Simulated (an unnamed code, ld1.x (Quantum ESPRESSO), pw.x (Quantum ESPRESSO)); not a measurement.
## From atom to crystal: TM potential for tungsten (W)

```
Element                 : W (Z = 74)
Generator               : ld1.x (Quantum ESPRESSO) 7.5
Type                    : norm-conserving Troullier–Martins (Kleinman–Bylander form)
Functional              : PBE
Relativity              : scalar-relativistic
Frozen core             : [Xe] 4f14
Valence charge          : 6
Reference configuration : 5d4 6s2 6p0
Partial waves           : 6s (bound): rc 2.60 bohr; 5d (bound): rc 2.25 bohr; 6p (bound, empty): rc 3.30 bohr
Local potential         : the p channel
Core correction         : a·sin(br)/r model core inside 1.35 bohr
```

Atomic tests: cutoffs needed: 30 Ry and 35 Ry (the cutoffs (Ry, on a coarse ladder) from which the occupation-weighted sum of valence levels, in a spherical-Bessel basis at the reference potential, stays within 10 and 1 mRy of its value at 400 Ry); ghost test: no extra level below or beside the all-electron valence levels (s, d, p, f tested) (spherical-Bessel basis up to 400 Ry, 20 bohr box); largest excitation error: -304 meV (all-electron minus pseudo) for 5d3 6s0 6p0, out of 7 test configurations.

Crystal test: diamond W in pw.x 7.5, no spin, 8³ k-points, Fermi–Dirac smearing 0.01 Ry, cutoffs 50/200 Ry. The reference is all-electron LAPW (unnamed code) with the same functional, mesh and smearing; V0 and B0 come from Birch–Murnaghan fits to the pressures at five volumes. Errors are pseudo minus all-electron; Δ is the rms difference of the E(V) curves that follow from these fits, minima aligned, over ±6 % about the mean V0. Mesh and smearing are coarse, so the numbers serve the comparison and aren't converged zero-temperature values; the lattice is a test structure that the element need not adopt.

```tsv
V (Å³/atom)	P all-electron (GPa)	P pseudo (GPa)
23.598	6.65	24.87
24.219	3.09	19.72
24.840	-0.08	15.19
25.461	-2.88	11.12
26.082	-5.37	7.53
```

All-electron: a0 = 5.834 Å (V0 = 24.82 Å³/atom), B0 = 119.3 GPa.

Pseudopotential: mean pressure error (GPa): +15.40. The pressure does not cross zero within the volumes sampled, so no fit is given. The largest radius (3.30 bohr) exceeds half the bond length (2.39 bohr), so the spheres overlap, which is one possible source of error among others. This is a poor potential for the solid.

**Question.** At the middle volume, how do free energy and pressure move when the wave cutoff is lowered (ecutrho kept at four times it)?

**Answer.**

```
cutoff (Ry)  shift of F (meV/atom)  shift of P (GPa)
         22                 +731.5            -22.42
         30                  +42.9             -3.06
         40                   +7.6             -0.18
```

The run at the middle volume (29 k-points, 8 iterations) took about 7.9 s on one core of a shared host (Neoverse-V2, 96 threads, 742 GiB, load 26).
